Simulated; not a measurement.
**Structures of PtSe3: which is lowest?**

Plane-wave DFT with scalar-relativistic PAW potentials, cutoff 420 eV, Γ-centred meshes chosen by cell and gap, Gaussian smearing with energies taken to zero width. Every cell was relaxed (cell and atoms) in a run of its own, within the symmetry of its start. Functional: PBE.

Relaxed structures (starts from databases or built by putting these elements on another compound's sites):
A. P6_3/mmc, 8 atoms in the computed cell, a = 7.927 Å, c = 3.508 Å; sites (symmetry × multiplicity) Pt -6m2 × 2, Se mm2 × 6; start: built
B. Fm-3m, 4 atoms in the computed cell, a = 6.675 Å; sites (symmetry × multiplicity) Pt m-3m × 4, Se -43m × 8 + m-3m × 4; start: built

**Question.** Rank them by energy. Could pressure change the order?

**Answer.**
| structure | group | E − E(lowest) (meV/atom) | V (Å³/atom) | gap on mesh (eV) |
| --- | --- | --- | --- | --- |
| A | P6_3/mmc | 0.0 | 23.86 | 0.00 |
| B | Fm-3m | 457 | 18.59 | 0.00 |

A is lowest, 457 meV/atom under B. B is denser by 5.27 Å³/atom, so pressure favours it: ΔE/ΔV, with ΔE in eV and 1 eV/Å³ = 160.2 GPa, gives about 14 GPa for equal enthalpy if both cells were rigid, a rough figure since the two compress differently. Other structures may lie lower than all of these, and vibrations aren't counted.

Spin-orbit coupling is left out, which matters for the bands of heavy elements.

Run times: of two timed runs behind this (PBE cell relaxation; inputs of 4 to 8 atoms), the shorter needed 40 s of wall time and the longer 1.9 min, on one thread (processor not recorded). The program was a development build.
